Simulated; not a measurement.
Level of theory: DFT PBE, scalar-relativistic, plane waves, PAW. All cells share a 420 eV cutoff and Γ-centred k meshes spaced about 0.3 Å⁻¹ or finer (0.25 for metals, 2π included). No spin polarisation in the final relaxations.

These are static total energies at zero pressure. All come from trial cells, and lower structures may exist.

**Question.** Order these relaxed structures of Zn3O by energy, lowest first, with the energy over the lowest of them.
A.

```cif
data_structure
_symmetry_space_group_name_H-M 'R-3:H'
_symmetry_Int_Tables_number 148
_cell_length_a 5.1241
_cell_length_b 5.1241
_cell_length_c 13.9674
_cell_angle_alpha 90.000
_cell_angle_beta 90.000
_cell_angle_gamma 120.000
_cell_volume 317.59
loop_
_atom_site_label
_atom_site_type_symbol
_atom_site_symmetry_multiplicity
_atom_site_Wyckoff_symbol
_atom_site_fract_x
_atom_site_fract_y
_atom_site_fract_z
_atom_site_occupancy
Zn1 Zn 18 f 0.34298 0.98106 0.25867 1
O1 O 6 c 0.00000 0.00000 0.17391 1
```

B.

```cif
data_structure
_symmetry_space_group_name_H-M 'P3m1'
_symmetry_Int_Tables_number 156
_cell_length_a 3.0982
_cell_length_b 3.0982
_cell_length_c 6.8860
_cell_angle_alpha 90.000
_cell_angle_beta 90.000
_cell_angle_gamma 120.000
_cell_volume 57.24
loop_
_atom_site_label
_atom_site_type_symbol
_atom_site_symmetry_multiplicity
_atom_site_Wyckoff_symbol
_atom_site_fract_x
_atom_site_fract_y
_atom_site_fract_z
_atom_site_occupancy
Zn1 Zn 1 a 0.00000 0.00000 0.06320 1
Zn2 Zn 1 b 0.33333 0.66667 0.64955 1
Zn3 Zn 1 c 0.66667 0.33333 0.36869 1
O1 O 1 b 0.33333 0.66667 0.92857 1
```

C.

```cif
data_structure
_symmetry_space_group_name_H-M 'P-3m1'
_symmetry_Int_Tables_number 164
_cell_length_a 2.9993
_cell_length_b 2.9993
_cell_length_c 6.7685
_cell_angle_alpha 90.000
_cell_angle_beta 90.000
_cell_angle_gamma 120.000
_cell_volume 52.73
loop_
_atom_site_label
_atom_site_type_symbol
_atom_site_symmetry_multiplicity
_atom_site_Wyckoff_symbol
_atom_site_fract_x
_atom_site_fract_y
_atom_site_fract_z
_atom_site_occupancy
Zn1 Zn 2 d 0.33333 0.66667 0.19600 1
Zn2 Zn 1 b 0.00000 0.00000 0.50000 1
O1 O 1 a 0.00000 0.00000 0.00000 1
```

D.

```cif
data_structure
_symmetry_space_group_name_H-M 'Cmcm'
_symmetry_Int_Tables_number 63
_cell_length_a 7.4222
_cell_length_b 5.6681
_cell_length_c 5.5408
_cell_angle_alpha 90.000
_cell_angle_beta 90.000
_cell_angle_gamma 90.000
_cell_volume 233.10
loop_
_atom_site_label
_atom_site_type_symbol
_atom_site_symmetry_multiplicity
_atom_site_Wyckoff_symbol
_atom_site_fract_x
_atom_site_fract_y
_atom_site_fract_z
_atom_site_occupancy
Zn1 Zn 4 c 0.50000 0.94049 0.75000 1
Zn2 Zn 8 e 0.79585 0.00000 0.00000 1
O1 O 4 c 0.50000 0.42874 0.25000 1
```

**Answer.** B (0 meV/atom), C (68 meV/atom), D (81 meV/atom), A (105 meV/atom). Forms: B P3m1; C P-3m1; D Cmcm; A R-3. Counting Zn atoms around O (those within 1.25 times the shortest such distance or 1.15 times the sum of covalent radii): B has O 4; C has O 6; D has O 5; A has O 6.

The k mesh leaves some 4 meV/atom of noise in the energy of each metallic cell. Cells relaxed within their symmetry can be saddle points. Some structure types and database cells were kept out of the candidates from the start, so a known form may be missing.

Cost: 8 of the runs behind this (inputs of 4 to 16 atoms; 1 unconverged or failed) lasted 23 s to 7.3 min of wall time each (median 2 min), on one thread of Intel Xeon at 2.5 GHz (Skylake/Cascade Lake). Launch command: `dft run input.yaml --threads 1 --pin off --max-ram 2560MiB --backend cpu --events-out ev --progress --plain --runs-dir out`. The hosts were shared, so the times are rough. The program was a development build.
